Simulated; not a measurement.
# WF6 with oxygen replacing F — gradients around a point defect

Defect: oxygen replacing F, cell charge -1, 56 atoms; a supercell of WF6 (space group Pnma) built from a computed structure from the Materials Project (it need not be an observed phase), with the ions relaxed around the defect (PBE).

Space group Cm (No. 8); a = 9.9248, b = 17.0774, c = 10.6163 Å, β = 117.87°.

```
site  Wyckoff  site symmetry       x       y       z
  W1       2a              m  0.7669  0.5000  0.3706
  W2       2a              m  0.7703  0.0000  0.3775
  W3       4b              1  0.8946  0.2486  0.1258
  W5       4b              1  0.9849  0.2509  0.6284
  W7       2a              m  0.8513  0.5000  0.8731
  W8       2a              m  0.8464  0.0000  0.8795
  F9       4b              1  0.9616  0.3282  0.7385
 F10       4b              1  0.9636  0.8244  0.7417
 F11       4b              1  0.7197  0.9216  0.7536
 F12       4b              1  0.7178  0.4230  0.7614
 F13       4b              1  0.7883  0.5768  0.2585
 F14       4b              1  0.2916  0.5766  0.2643
 F15       4b              1  0.0293  0.6748  0.2391
 F16       4b              1  0.5283  0.6723  0.2397
   O       2a              m  0.7585  0.0000  0.9864
 F18       2a              m  0.7655  0.5000  0.9942
 F19       4b              1  0.7760  0.2503  0.5102
 F21       4b              1  0.9866  0.7512  0.0094
 F23       2a              m  0.9753  0.5000  0.4873
 F24       2a              m  0.9789  0.0000  0.4928
 F25       2a              m  0.9396  0.5000  0.7532
 F26       2a              m  0.9482  0.0000  0.7565
 F27       4b              1  0.6940  0.7507  0.7438
 F29       4b              1  0.8034  0.2501  0.2439
 F31       2a              m  0.5581  0.5000  0.2581
 F32       2a              m  0.0611  0.5000  0.2580
 F33       4b              1  0.9867  0.5769  0.9838
 F34       4b              1  0.4916  0.5780  0.9855
 F35       4b              1  0.5066  0.6738  0.5161
 F36       4b              1  0.0055  0.6736  0.5131
 F37       4b              1  0.7622  0.3263  0.0150
 F38       4b              1  0.7561  0.8260  0.0142
 F39       4b              1  0.7463  0.4233  0.4843
 F40       4b              1  0.7450  0.9227  0.4861
```

One atom of each set is listed; the run and its k-mesh use a cell of 56 atoms with edges of 9.88, 10.62, 12.69 Å.

All values are calculated (DFT, r2SCAN, plane waves and PAW, scalar-relativistic, 500 eV cutoff, Γ-centred 3×3×3 k-points, Fermi–Dirac smearing 0.01 eV, cell charge -1), not measured.

C_Q = eQV_zz/h, which is 24.18 MHz for Q = 1 b and V_zz = 10²¹ V/m²; η = (V_xx − V_yy)/V_zz.

Moments used: Q(17O) = -25.58 mb. A dash for C_Q marks nuclei without such a moment.

The last gradient column comes from a run on the pure host: its own cell of 28 atoms at the same lattice, r2SCAN, 3×3×5 k-points, ions relaxed with PBE. Small differences can come from the two k-meshes. The host run has forces up to 0.5 eV/Å, so its positions are off equilibrium and its gradients hang on them.

Q: What gradients do the nuclei at and around the defect feel?

A: The run is not spin-polarised.

```json
{"site": "O", "atoms alike": "1", "distance (Å)": "0.00", "V_zz (10²¹ V/m²)": "-6.23", "η": "0.00", "C_Q (MHz)": "3.85", "V_zz (η) in the pure host": "F 5.18 (0.03)"}
{"site": "W8", "atoms alike": "1", "distance (Å)": "1.72", "V_zz (10²¹ V/m²)": "-38.6", "η": "0.01", "C_Q (MHz)": "–", "V_zz (η) in the pure host": "0.79 (0.83)"}
{"site": "F34", "atoms alike": "2", "distance (Å)": "2.67", "V_zz (10²¹ V/m²)": "7.48", "η": "0.72", "C_Q (MHz)": "–", "V_zz (η) in the pure host": "5.09 (0.03)"}
{"site": "F11", "atoms alike": "2", "distance (Å)": "2.68", "V_zz (10²¹ V/m²)": "7.54", "η": "0.73", "C_Q (MHz)": "–", "V_zz (η) in the pure host": "5.09 (0.02)"}
{"site": "F25", "atoms alike": "1", "distance (Å)": "2.97", "V_zz (10²¹ V/m²)": "5.12", "η": "0.03", "C_Q (MHz)": "–", "V_zz (η) in the pure host": "5.25 (0.06)"}
{"site": "F38", "atoms alike": "2", "distance (Å)": "2.99", "V_zz (10²¹ V/m²)": "4.64", "η": "0.03", "C_Q (MHz)": "–", "V_zz (η) in the pure host": "5.09 (0.03)"}
{"site": "W5", "atoms alike": "2", "distance (Å)": "5.50", "V_zz (10²¹ V/m²)": "-3.43", "η": "0.55", "C_Q (MHz)": "–", "V_zz (η) in the pure host": "0.79 (0.83)"}
{"site": "F19", "atoms alike": "2", "distance (Å)": "6.64", "V_zz (10²¹ V/m²)": "5.43", "η": "0.05", "C_Q (MHz)": "–", "V_zz (η) in the pure host": "5.18 (0.03)"}
```

The nearest sites are listed, then the nearest (where missing) and the farthest of each element: 8 of 34 sites, with |V_zz| up to 5.57 on the others.

Against the pure host, among the host's own atoms, the gradient tensor moves most on W8 at 1.72 Å, by 39.4 along its most changed direction (V_zz from 0.79 to -38.6); on F19, the farthest listed (6.64 Å), it moves by 0.26. On W5 the largest value lies along another axis than in the host, so the two V_zz can't be compared directly. On W8 the defect's part outweighs the host's, and V_zz turns sign along the same axis.

The impurity has 1 W at 1.72 Å.

The defect repeats with the cell of 56 atoms, so it feels its images. F19 lies about as near to a second image as to the first, so V_zz and η there (zeros too) aren't those beside a lone defect. The relaxation keeps the site symmetry m of the start, so the impurity can move only within its mirror plane; a start off the site could end lower. A uniform background compensates the cell's charge. Without spin–orbit coupling the gradients at and beside W can be off by some per cent, at some sites by more. At these positions the forces reach 0.8 eV/Å with r2SCAN.

Time and hardware: of two timed runs behind this (inputs of 28 to 56 atoms), the shorter needed 56 s of wall time and the longer 5.1 min, on 4 threads of Intel Xeon Platinum 8259CL (Skylake/Cascade Lake). Launch command: `dft run input.yaml --threads 4 --pin off --max-ram 8192MiB --backend cpu --events-out ev --progress --plain --runs-dir out`. The machines were shared, and the program was a development build.
